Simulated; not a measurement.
Method: DFT PBE, scalar-relativistic, plane waves, PAW, and for the lanthanide a 4f-in-core norm-conserving potential. Several structures of PrInBr4 were relaxed, and the powder pattern of one of them was computed from 10° to 70° in 2θ (λ = 1.5406 Å; lines under 1 % are left out).

Cu Kα1 powder pattern (kinematic, no thermal factors).
2θ (°) (relative intensity): 11.72 (17), 16.21 (93), 17.00 (58), 22.93 (40), 25.56 (53), 25.89 (17), 26.08 (53), 26.91 (17), 32.70 (100), 32.76 (24), 33.53 (43), 34.39 (43), 37.13 (1), 38.24 (17), 38.48 (11), 39.87 (32), 41.05 (86), 41.70 (2), 42.22 (2), 42.34 (3), 43.30 (15), 43.34 (19), 43.63 (10), 46.97 (3), 48.15 (6), 48.23 (13), 48.76 (6), 49.22 (5), 50.05 (16), 50.40 (6), 52.52 (12), 52.55 (6), 52.65 (5), 53.24 (5), 53.48 (7), 53.65 (24), 54.60 (13), 56.43 (11), 56.73 (3), 57.29 (10), 59.46 (2), 62.14 (14), 62.87 (2), 62.95 (3), 63.65 (5), 64.08 (4), 64.30 (11), 64.33 (4), 65.12 (5), 65.82 (14), 66.11 (5), 66.63 (9), 67.88 (12), 68.02 (4), 68.36 (5), 68.53 (5), 68.67 (1), 69.12 (8)

Question: Which structure gives it?
A.

```cif
data_structure
_symmetry_space_group_name_H-M 'Cmmm'
_symmetry_Int_Tables_number 65
_cell_length_a 10.4228
_cell_length_b 10.9261
_cell_length_c 4.5188
_cell_angle_alpha 90.000
_cell_angle_beta 90.000
_cell_angle_gamma 90.000
_cell_volume 514.60
loop_
_atom_site_label
_atom_site_type_symbol
_atom_site_symmetry_multiplicity
_atom_site_Wyckoff_symbol
_atom_site_fract_x
_atom_site_fract_y
_atom_site_fract_z
_atom_site_occupancy
Pr1 Pr 2 c 0.50000 0.00000 0.50000 1
In1 In 2 a 0.00000 0.00000 0.00000 1
Br1 Br 4 h 0.22342 0.00000 0.50000 1
Br2 Br 4 i 0.50000 0.82154 0.00000 1
```

B.

```cif
data_structure
_symmetry_space_group_name_H-M 'P4/mmm'
_symmetry_Int_Tables_number 123
_cell_length_a 5.1403
_cell_length_b 5.1403
_cell_length_c 7.9194
_cell_angle_alpha 90.000
_cell_angle_beta 90.000
_cell_angle_gamma 90.000
_cell_volume 209.25
loop_
_atom_site_label
_atom_site_type_symbol
_atom_site_symmetry_multiplicity
_atom_site_Wyckoff_symbol
_atom_site_fract_x
_atom_site_fract_y
_atom_site_fract_z
_atom_site_occupancy
Pr1 Pr 1 a 0.00000 0.00000 0.00000 1
In1 In 1 d 0.50000 0.50000 0.50000 1
Br1 Br 4 i 0.50000 0.00000 0.77940 1
```

C.

```cif
data_structure
_symmetry_space_group_name_H-M 'R-3m:H'
_symmetry_Int_Tables_number 166
_cell_length_a 5.3246
_cell_length_b 5.3246
_cell_length_c 26.2593
_cell_angle_alpha 90.000
_cell_angle_beta 90.000
_cell_angle_gamma 120.000
_cell_volume 644.75
loop_
_atom_site_label
_atom_site_type_symbol
_atom_site_symmetry_multiplicity
_atom_site_Wyckoff_symbol
_atom_site_fract_x
_atom_site_fract_y
_atom_site_fract_z
_atom_site_occupancy
Pr1 Pr 3 b 0.33333 0.66667 0.16667 1
In1 In 3 a 0.00000 0.00000 0.00000 1
Br1 Br 6 c 0.33333 0.66667 0.05543 1
Br2 Br 6 c 0.66667 0.33333 0.19406 1
```

Answer: A. Its strongest line, at 2θ = 32.70°, has d = λ/(2 sin θ) = 2.736 Å and is the (1 3 1) reflection of the conventional Cmmm cell with a = 10.423 Å, b = 10.926 Å, c = 4.519 Å. The others have their strongest lines at 33.4° (B); 33.6° (C).

The cells needn't be stable.

The lanthanide is trivalent by construction, without f bands, f moments or other valences.
